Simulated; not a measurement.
Method: DFT PBE, scalar-relativistic, plane waves, PAW. Settings: cutoff 420 eV, Γ-centred meshes spaced at most about 0.3 Å⁻¹, and about 0.25 Å⁻¹ or finer for metals (2π included), Gaussian smearing. No spin polarisation.

Each guess is relaxed in cell and atoms at zero pressure, on a coarse mesh first where it starts far from rest and then on a converged one. The steps can't lower the symmetry of the start, but it can rise. Energies are static (0 K, no zero-point motion).

Two unrelaxed guesses for SnC₂:

Guess 1.

```
CELL_PARAMETERS angstrom
-3.39304 3.39304 2.94198
3.39304 -3.39304 2.94198
3.39304 3.39304 -2.94198
ATOMIC_POSITIONS crystal
Sn 0.25000 0.25000 0.00000
Sn 0.75000 0.75000 0.00000
C 0.67040 0.17040 0.84080
C 0.17040 0.32960 0.50000
C 0.32960 0.82960 0.15920
C 0.82960 0.67040 0.50000
```

Guess 2.

```
CELL_PARAMETERS angstrom
4.21410 0.00000 0.00000
0.00000 4.21410 0.00000
0.00000 0.00000 2.77606
ATOMIC_POSITIONS crystal
Sn 0.00000 0.00000 0.00000
C 0.00000 0.50000 0.50000
C 0.50000 0.00000 0.50000
```

Question: Which guess leads to the lower structure, and by how much?

Answer: Guess 1 ends lower, by 1.15 eV/atom. Guess 1: I4/mcm at 22.6 Å³/atom → I4/mcm at 13.6 Å³/atom; Guess 2: P4/mmm at 16.4 Å³/atom → P4/mmm at 12.9 Å³/atom. Counting C atoms around Sn (those within 1.25 times the shortest such distance or 1.15 times the sum of covalent radii, 1.27 where that leaves under three; the shortest distance is added where it exceeds 1.18 times the sum of covalent radii), the end of guess 1 has Sn 8 from 2.7 Å and the end of guess 2 has Sn 8. The end of guess 1 holds C–C pairs (shortest 1.29 Å); in the end of guess 2 the shortest C–C distance is 2.40 Å. End of guess 1. Conventional cell: a = 5.106 Å, c = 6.274 Å. Sn has 8 C at 2.66 Å; C is surrounded by 1 C at 1.29 Å and 4 Sn at 2.66 Å. End of guess 2. Conventional cell: a = 3.397 Å, c = 3.357 Å. Sn has 8 C at 2.39 Å; around C lie 4 Sn at 2.39 Å and 4 C at 2.40 Å.

Ends held by symmetry can be saddle points. Neither end is the lowest form computed: that has space group P1 (No. 1) and lies 1.36 eV/atom below the better end. Even the lowest of the cells shown lies +1.43 eV/atom against the elements. Some types were kept out of the candidates beforehand, so the set may lack a known form.
